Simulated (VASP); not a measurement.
**Results of a VASP single-point calculation on YN (strained rocksalt)**

POSCAR

```
Y  N
 1.0000000000000000
     0.0969309282000000    2.4470571452000001    2.4470571452000001
     2.4470571452000001    0.0969309282000000    2.4470571452000001
     2.4470571452000001    2.4470571452000001    0.0969309282000000
 Y   N
   1   1
Cartesian
  0.0000000000000000  0.0000000000000000  0.0000000000000000
  2.4955226093000000  2.4955226093000000  2.4955226093000000
```

| Item | Value |
| --- | --- |
| gap between bands v and c | 0.35 eV |
| least direct gap | 0.69 eV |

Band v is the last that the valence electrons fill when counted band by band, and c is the next. Levels in eV from the top of v:

```tsv
point	v−1	v	c	c+1
Γ	0.00	0.00	2.95	3.76
X	-0.56	-0.34	0.35	7.53
K	-1.64	-1.32	2.64	7.16
L	-2.25	-2.25	6.22	6.80
W	-1.69	-1.51	4.40	4.58
```

Task: Which of these levels of theory gave these results?
A. PBEsol
B. r²SCAN
C. PBE with spin–orbit coupling
D. PBE
E. HSE06
F. PBE0
G. LDA

Result: B.

The INCAR was:

```
NBANDS = 15
ALGO = Normal
SIGMA = 0.02
LASPH = .TRUE.
NSW = 0
LWAVE = .FALSE.
EDIFF = 1E-7
LREAL = .FALSE.
IBRION = -1
ENCUT = 520
METAGGA = R2SCAN
PREC = Accurate
LCHARG = .FALSE.
ISIF = 2
ISMEAR = -1
NELM = 120
```

Run time: the r2SCAN single point behind this (2 atoms in its input) took 3.2 min of wall time on one MPI rank of Intel Xeon Platinum 8488C. Launch command: `mpirun -np 1 vasp_std`. The host was shared with other jobs.
